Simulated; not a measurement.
Cu Kα1 powder pattern (kinematic, no thermal factors).
2θ (°) (relative intensity): 15.90 (6), 17.73 (18), 22.47 (4), 27.65 (100), 28.84 (2), 35.91 (1), 36.81 (3), 39.55 (2), 43.60 (3), 45.86 (22), 45.96 (44), 48.84 (1), 54.39 (26), 54.57 (13), 55.09 (1), 55.18 (2), 59.75 (1), 60.20 (2), 66.87 (6), 67.19 (3), 73.82 (5), 73.97 (10), 84.96 (13), 85.18 (6)

The pattern is computed from a structure relaxed with DFT PBE, scalar-relativistic, plane waves, PAW. Collinear spin, ending at 2.0 μB a primitive cell. Its elements are Mg, Ni, S.

Problem. Give the structure.

Solution. Mg$_{3}$NiS$_{4}$.
Space group I-42m (No. 121). a = 5.592 Å, b = 5.592 Å, c = 11.137 Å, α = 90.00°, β = 90.00°, γ = 90.00°
```csv
atom,site,symmetry,x,y,z
Mg,4d,-4..,0.0000,0.5000,0.2500
Mg,2a,-42m,0.0000,0.0000,0.0000
Ni,2b,-42m,0.5000,0.5000,0.0000
S,8i,..m,0.2635,0.7365,0.1191
```

A pattern alone doesn't exclude other cells with like lines; this is the one computed.

The cell was found from a structure generator's guess, not taken from experiment.

Run times: of two of the runs behind this (inputs of 8 atoms), the shorter needed 2.6 min of wall time and the longer 3.2 min, on 4 threads of Arm Neoverse V1. Of these: PBE cell relaxation, 2.6 min. The hosts were shared with other jobs. The program was a development build.
